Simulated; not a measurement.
# BeS: a single-point run

Wanted: a converged single-point run for BeS, and a check of what comes out. The structure is shown as the input types it. The cell is built on a prototype (rocksalt) and needn't be the phase found in nature.

Computed with an electronic-structure code (density functional or hybrid calculation with the settings of its input, plane waves (as first typed), unless a step's input says otherwise).

3 further runs of the same task are left out: 3 that didn't finish.

## 1. Starting point

It takes space group Fm-3m (No. 225, cubic). Conventional cell: a = 4.635 Å, b = 4.635 Å, c = 4.635 Å, α = 90.00°, β = 90.00°, γ = 90.00°. Be (site symmetry m-3m) has 6 S at 2.32 Å as nearest neighbours. Around S (site symmetry m-3m) lie 6 Be at 2.32 Å.

Structure file:

```xyz
2
Lattice="0.0000 2.3173 2.3173 2.3173 0.0000 2.3173 2.3173 2.3173 0.0000" Properties=species:S:1:pos:R:3 pbc="T T T"
Be    0.0000    0.0000    0.0000
S     2.3173    2.3173    2.3173
```

## 2. Running it

The input, input.yaml:

```yaml
crystal:
  lattice:
    - [0.0, 2.3172971969, 2.3172971969]
    - [2.3172971969, 0.0, 2.3172971969]
    - [2.3172971969, 2.3172971969, 0.0]
  atoms:
    - { symbol: Be, position: [0.0, 0.0, 0.0] }
    - { symbol: S, position: [0.5, 0.5, 0.5] }
kpoints:
  mp_grid: { grid: [6, 6, 6] }
hamiltonian:
  xc: pbesol
scf:
  occupations: { method: cold, width: 4 }
  n_extra_bands: 4
output:
  forces: true
  stress: true
  eigenvalues: true
```

Launch:

```sh
$ dft run input.yaml --threads 4 --pin off --max-ram 3686MiB --backend cpu --events-out ev --progress --plain --runs-dir out
```

**Question.** How will this run end, and is anything wrong with its input?

This run ends as converged. That alone doesn't make the input a sound one.

Look at the input: scf.occupations.method is cold; scf.occupations.width is 4. Occupations are smeared over electronvolts, wider than many features of the bands.

To check: delete scf.occupations.width (the default then holds) and set scf.occupations.method to fixed.

Cost: two timed runs behind this (inputs of 2 atoms) took 0.26 s of wall time each, on 4 threads of Arm Neoverse V2. For example: PBEsol single point, 0.26 s. The hosts were shared with other jobs. The program was a development build.
